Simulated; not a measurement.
# From a trial cell to the properties of ThAs (zincblende structure)

Method: r²SCAN, scalar-relativistic; no spin polarisation; PAW, 500 eV, Γ-centred 10×10×10 mesh, 0.05 eV Gaussian smearing; PAW files: the program's generated set soft_2.

This is a trial structure; measured cells of the compound in the Crystallography Open Database are in space group Fm-3m (rock salt).

Starting cell:

```yaml
crystal:
  lattice:
    - [0.00000, 3.40017, 3.40017]
    - [3.40017, 0.00000, 3.40017]
    - [3.40017, 3.40017, 0.00000]
  atoms:
    - { symbol: Th, position: [0.00000, 0.00000, 0.00000] }
    - { symbol: As, position: [0.25000, 0.25000, 0.25000] }
```

The first steps of the search for zero pressure:

```tsv
run	level	k-mesh	kind	V (Å³/atom)	P (GPa)	gap on the mesh (eV)
1	PBE, 420 eV	6×6×6	fixed cell	39.31	-3.9	metal
```

Question: At which volume does r²SCAN reach zero pressure?

Answer: About 36.3 Å³/atom, about 8 % under the start.

The steps that followed:

```tsv
run	level	k-mesh	kind	V (Å³/atom)	P (GPa)	E − E(final) (meV/atom)	gap on the mesh (eV)
2	PBE, 420 eV	6×6×6	fixed cell	38.29	-2.7	–	metal
3	PBE, 420 eV	6×6×6	fixed cell	36.47	0.0	–	metal
4	r²SCAN	10×10×10	fixed cell	36.47	-0.3	0.2	metal
5	r²SCAN	10×10×10	fixed cell	36.32	-0.1	0.0	metal
```

The final structure (symmetry read at 0.01 Å). It takes space group F-43m (No. 216, cubic). The conventional cell has a = 6.624 Å, b = 6.624 Å, c = 6.624 Å, α = 90.00°, β = 90.00°, γ = 90.00°. Around Th (site symmetry -43m) lie 4 As at 2.87 Å. As (site symmetry -43m) has 4 Th at 2.87 Å as nearest neighbours. (Neighbours are counted to 15 % beyond the shortest distance.)

| atom | site | symmetry | x | y | z |
| --- | --- | --- | --- | --- | --- |
| Th | 4a | -43m | 0.0000 | 0.0000 | 0.0000 |
| As | 4d | -43m | 0.2500 | 0.2500 | 0.7500 |

- At the final geometry the gap, band path included, is zero (metallic).
- The equation of state gives B0 = 65 GPa and B0′ = 4.0.
- The runs in the table took roughly 1.1 core-minutes.

**Reading the result.**

The calculation's cell holds 27 valence electrons, an odd number. Without magnetic order each band takes two, so one stays part-filled and the crystal must be a metal. (Only strong correlation, outside this picture, could make a Mott insulator of it.) A formal count (Th⁴⁺, As³⁻) leaves 1 electron a formula unit beyond the anions' closed shells. It goes into the bands above the anion p states, which fits the metal found.

No spin–orbit coupling, a notable omission for heavy elements. Spin polarisation wasn't tried.
